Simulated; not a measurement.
Theory: DFT PBE, scalar-relativistic, plane waves, PAW. All cells share a 420 eV cutoff and Γ-centred k meshes spaced about 0.3 Å⁻¹ or finer (0.25 for metals, 2π included). These runs have no spin polarisation.

These are static total energies at zero pressure.

Two relaxed structures of Ti₃SiPd₂:

A.

```cif
data_structure
_symmetry_space_group_name_H-M 'P4/mmm'
_symmetry_Int_Tables_number 123
_cell_length_a 2.8219
_cell_length_b 2.8219
_cell_length_c 11.4462
_cell_angle_alpha 90.000
_cell_angle_beta 90.000
_cell_angle_gamma 90.000
_cell_volume 91.15
loop_
_atom_site_label
_atom_site_type_symbol
_atom_site_symmetry_multiplicity
_atom_site_Wyckoff_symbol
_atom_site_fract_x
_atom_site_fract_y
_atom_site_fract_z
_atom_site_occupancy
Ti1 Ti 2 h 0.50000 0.50000 0.15719 1
Ti2 Ti 1 d 0.50000 0.50000 0.50000 1
Si1 Si 1 a 0.00000 0.00000 0.00000 1
Pd1 Pd 2 g 0.00000 0.00000 0.33284 1
```

B.

```cif
data_structure
_symmetry_space_group_name_H-M 'P4mm'
_symmetry_Int_Tables_number 99
_cell_length_a 2.8789
_cell_length_b 2.8789
_cell_length_c 11.1674
_cell_angle_alpha 90.000
_cell_angle_beta 90.000
_cell_angle_gamma 90.000
_cell_volume 92.56
loop_
_atom_site_label
_atom_site_type_symbol
_atom_site_symmetry_multiplicity
_atom_site_Wyckoff_symbol
_atom_site_fract_x
_atom_site_fract_y
_atom_site_fract_z
_atom_site_occupancy
Ti1 Ti 1 a 0.00000 0.00000 0.66121 1
Ti2 Ti 1 a 0.00000 0.00000 0.31783 1
Ti3 Ti 1 b 0.50000 0.50000 0.83476 1
Si1 Si 1 b 0.50000 0.50000 0.16410 1
Pd1 Pd 1 a 0.00000 0.00000 0.02772 1
Pd2 Pd 1 b 0.50000 0.50000 0.49439 1
```

**Question.** Which placement of the atoms is lower in energy, and by how much?

**Answer.** A is lower, by 51 meV/atom. The two share one framework of sites and differ in which element sits where. A has space group P4/mmm (No. 123), 15.2 Å³/atom and no gap on its mesh; B has space group P4mm (No. 99), 15.4 Å³/atom and no gap. Counting Pd or Ti atoms around Si (for each partner element, those within 1.25 times its shortest distance or 1.15 times the sum of covalent radii, where it is the nearest in units of that sum or under 1.3), A and B both have Si 8. In A, Ti on a site of symmetry 4mm is surrounded by 4 Si at 2.69 Å, 4 Ti at 2.82 Å and 4 Pd at 2.83 Å; Si is surrounded by 8 Ti at 2.69 Å and 4 Si at 2.82 Å; Pd has 8 Ti at 2.76–2.83 Å and 4 Pd at 2.82 Å; 1 more site not described. In B, Ti on its first site is surrounded by 4 Pd at 2.76 Å and 8 Ti at 2.81–2.88 Å; Si is surrounded by 4 Pd at 2.54 Å, 4 Ti at 2.66 Å and 4 Si at 2.88 Å; Pd on its first site is surrounded by 4 Si at 2.54 Å, 4 Pd at 2.88 Å, 4 Ti at 2.96 Å and 1 Ti at 3.24 Å; 3 more sites not described. Both come from trial cells of a structure search.

Trial moments fell under 0.15 μB along the way in P4/mmm and P4mm; another start might hold them. With atoms moved at random, A came back. B had no clear such test and can be a saddle point.

Wall-clock times, where recorded: PBE single point (2 runs, 6 atoms), 13 to 18 s each on one thread; PBE cell relaxation (2 runs, 6 atoms), 46 to 56 s each on one thread; PBE phonon run, 17 min on 3 threads. They ran on Intel Xeon 6975P-C (Granite Rapids). Launch command of the longest: `dft run input.yaml --threads 3 --pin off --max-ram 7680MiB --backend cpu --events-out ev --progress --plain --runs-dir out`. This isn't a like-for-like benchmark. The hosts were shared with other jobs. The program was a development build.
